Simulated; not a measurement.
# Notes on Th3N4

```
CELL_PARAMETERS angstrom
0.83889 -1.78261 -3.35846
0.03280 2.02728 -3.39372
9.02756 1.86091 3.31240
ATOMIC_POSITIONS crystal
Th 0.23962 0.20188 0.66759
Th 0.78258 0.80672 0.33350
N 0.12793 0.15928 0.41260
N 0.86084 0.86644 0.58935
Th 0.00811 0.98221 0.99750
N 0.38993 0.39336 0.17178
N 0.60159 0.63143 0.82765
```

Single point with PBEsol, no spin polarisation. Cutoff 420 eV, PAW datasets, 5×5×2 (shifted by 0, 0, 0.5 steps) k mesh, fermi-dirac filling (width 0.038 eV).

Question: Metal or insulator?

Answer: It is a metal, with about 1.9 states/eV a cell as the mean within 0.25 eV of the Fermi level, mostly N p (49 %), Th d (29 %) and Th f (18 %).

Question: Describe some of the short contacts.

Answer: Th–N at 2.29 Å: least valence density 0.67 e/Å³ and ELF 0.36 there. Both are smooth PAW fields, read partly inside the augmentation spheres.

Question: What is the formation energy?

Answer: -1.37 eV an atom against the elements' usual phases (free molecules for gases, crystals otherwise, with no correction for O₂ or N₂), so it is bound against them; other compounds may still compete. Relaxing would lower it.

Question: Which atom feels the largest force, and which way?

Answer: The largest is on N7: 2.83 eV/Å, components (2.72, 0.58, 0.48). It makes 127° with the line to a nearest neighbour, Th1 at 2.61 Å.

Origin: a known structure type with other elements, at an estimated volume, so it need not be a known compound. Caveats: many states at the Fermi level without spin polarisation, so a magnetic state may lie lower; the k mesh is coarse if the cell is a metal; atoms or cell far from equilibrium.

Run time, from a saved density: 6.4 s on 1 thread of AMD EPYC 9R45 (Zen 5), with other jobs on the host, peak memory 0.45 GiB. The time holds forces, stress, DOS, ELF.
